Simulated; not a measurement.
Level of theory: DFT PBE, scalar-relativistic, plane waves, PAW. Cutoff 420 eV, Γ-centred meshes of about 0.25 Å⁻¹ or finer for metals and 0.3 Å⁻¹ for insulators (2π included), Gaussian smearing. No spin polarisation.

Temperature and zero-point effects are left out.

Two forms of Hg₂H₃F were relaxed alike.

1.

```
Hg H F
1.0
     4.65972    0.00000    0.00000
     0.00000    3.40299    3.73315
     0.00000   -3.40299    3.73315
Hg H F
2 3 1
Direct
  0.00000 0.01508 0.01508
  0.50000 0.50825 0.50825
  0.00000 0.22788 0.22788
  0.50000 0.74730 0.25852
  0.50000 0.25852 0.74730
  0.00000 0.74296 0.74296
```

2.

```
Hg H F
1.0
     3.24936    0.00000    0.00000
     0.00000    3.24936    0.00000
     0.00000    0.00000   12.97104
Hg H F
2 3 1
Direct
  0.00000 0.00000 0.86965
  0.50000 0.50000 0.33712
  0.00000 0.00000 0.61940
  0.00000 0.00000 0.56150
  0.50000 0.50000 0.01997
  0.50000 0.50000 0.09236
```

**Question.** Which is lower in energy, and by how much?

**Answer.** Cell 2 is lower, by 239 meV/atom. Cell 1 has space group Amm2 (No. 38), 19.7 Å³/atom and a gap of 3.05 eV on its mesh; cell 2 has space group P4mm (No. 99), 22.8 Å³/atom and no gap. Cell 2 holds H–H pairs as short as in free H₂ molecules (shortest 0.75 Å); in cell 1 the shortest H–H distance is 3.33 Å. In cell 1, Hg on its first site is surrounded by 1 H at 1.59 Å and 1 F at 2.03 Å; H on a site of symmetry mm2 has 1 Hg at 1.59 Å; around F lies 1 Hg at 2.03 Å; 2 more sites not described. In cell 2, Hg on its first site has 4 H at 3.01 Å, 1 H at 3.25 Å and 4 Hg at 3.25 Å; around H on its first site lie 1 H at 0.75 Å, 1 Hg at 3.25 Å, 4 H at 3.25 Å and 4 H at 3.34 Å; F is surrounded by 1 H at 0.94 Å and 1 Hg at 3.17 Å; 3 more sites not described. Both come from trial cells of a structure search, whose lowest cell (P4mm, 22.4 Å³/atom) lies 29 meV/atom below the lower of the two.

No dispersion correction is applied, so the spacing and binding between layers, chains or molecules are poorly described (Amm2, P4mm), and this can change margins and order among such cells. Spin–orbit coupling, which can matter for Hg, is left out. Kohn–Sham gaps at this level usually fall short of measured ones. The missing spin–orbit coupling can work the other way here. With hydrogen, zero-point motion can shift such differences by 10 meV/atom or more. Cells relaxed within their symmetry can be saddle points. Some structure types and database cells were kept out of the candidates from the start, so a known form may be missing.

Timing: 3 of the runs behind this (PBE cell relaxation; inputs of 6 atoms) took 17 s to 2.9 min of wall time each, on one thread of Intel Xeon Platinum 8488C (Sapphire Rapids). Launch command: `dft run input.yaml --threads 1 --pin off --max-ram 2560MiB --backend cpu --events-out ev --progress --plain --runs-dir out`. The hosts were shared, so the times are rough. The program was a development build.
